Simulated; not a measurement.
Molecular dynamics on a 2×2×1 supercell (12 atoms) of GeSe2 (CdI2 type), relaxed with r2SCAN+rVV10. Forces come from PBE: a Nosé-Hoover thermostat at fixed volume, 600 K, steps of 1.5 fs. Spin polarisation is off, nuclei are classical, and the run is far too short for thermal averages. The structure comes from a prototype and may be hypothetical.

```yaml
crystal:
  lattice:
    - [7.1966373627, 1.0e-10, 0.0]
    - [-3.5983186814, 6.2324707779, 0.0]
    - [0.0, 0.0, 6.1461565995]
  atoms:
    - { symbol: Ge, position: [0.0, 0.0, 0.0] }
    - { symbol: Se, position: [0.1666666667, 0.3333333333, 0.2423790617] }
    - { symbol: Se, position: [0.3333333333, 0.1666666667, 0.7576209383] }
    - { symbol: Ge, position: [0.0, 0.5, 0.0] }
    - { symbol: Se, position: [0.1666666667, 0.8333333333, 0.2423790617] }
    - { symbol: Se, position: [0.3333333333, 0.6666666667, 0.7576209383] }
    - { symbol: Ge, position: [0.5, 0.0, 0.0] }
    - { symbol: Se, position: [0.6666666667, 0.3333333333, 0.2423790617] }
    - { symbol: Se, position: [0.8333333333, 0.1666666667, 0.7576209383] }
    - { symbol: Ge, position: [0.5, 0.5, 0.0] }
    - { symbol: Se, position: [0.6666666667, 0.8333333333, 0.2423790617] }
    - { symbol: Se, position: [0.8333333333, 0.6666666667, 0.7576209383] }
kpoints:
  mp_grid: { grid: [3, 3, 3] }
hamiltonian:
  xc: pbe
scf:
  occupations: { method: fermi_dirac, width: 0.052 }
md:
  ensemble: nvt_nose_hoover
  temperature: 600
  timestep: 1.5
  n_steps: 20
  initial_velocities: maxwell_boltzmann
  seed: 8226
```

Run as `dft run input.yaml --threads 4 --pin off --max-ram 3686MiB --backend cpu --events-out ev --progress --plain --runs-dir out`.

Question: What wall time did it need on 4 threads of Arm Neoverse V2 (shared host), load about 0.4 per core, and how much host memory at the peak?

Answer: About 2.6 min, with a peak of 1.3 GiB.

```csv
step,t (fs),T (K),free energy F from step 0 (meV/atom),kinetic energy (meV/atom),largest force (eV/Å)
0,0,600,0.0,71.1,0.37
1,1.5,600,0.0,71.0,0.42
2,3,597,0.3,70.7,0.47
3,4.5,592,0.9,70.2,0.52
4,6,586,1.7,69.4,0.57
5,7.5,577,2.7,68.4,0.63
6,9,566,4.0,67.1,0.68
7,10.5,554,5.4,65.7,0.73
8,12,540,7.1,64.0,0.78
9,13.5,525,8.9,62.2,0.83
10,15,509,10.9,60.3,0.87
11,16.5,491,12.9,58.2,0.92
12,18,473,15.1,56.1,0.96
13,19.5,455,17.3,53.9,1.01
14,21,436,19.6,51.7,1.07
15,22.5,417,21.8,49.5,1.13
16,24,399,24.0,47.3,1.18
17,25.5,381,26.2,45.2,1.23
18,27,364,28.3,43.1,1.27
19,28.5,348,30.3,41.2,1.30
20,30,332,32.2,39.4,1.33
```

The temperature goes from 600 K to 332 K in 30 fs. The thermostat hasn't had time to restore it. The atoms start on their lattice sites with kinetic energy alone, so much of it first passes into potential energy. By the last step the atoms have moved 0.11 Å in the root mean square, the drift of the whole cell taken out, 0.20 Å at most.

Positions (Å) and forces (eV/Å) at step 20:
```
Ge  -0.060   0.045  -0.006     0.587  -0.553  -0.071
Se   0.030   2.072   1.471    -0.414  -0.062   1.074
Se   1.697   0.998   4.574     0.471   0.069   0.388
Ge  -1.860   3.125   0.061     0.512   0.780  -0.102
Se  -1.756   5.258   1.620    -0.078  -0.118  -0.607
Se  -0.001   4.149   4.546     0.137   0.095   0.465
Ge   3.639  -0.074  -0.026    -0.639   0.361  -0.457
Se   3.703   2.047   1.471    -0.702  -0.317   0.684
Se   5.508   1.207   4.667    -0.512  -0.618  -0.609
Ge   1.705   3.058   0.060     0.760   0.090  -1.090
Se   1.755   5.160   1.455     0.233   0.087   0.644
Se   3.618   4.111   4.697    -0.355   0.186  -0.319
```
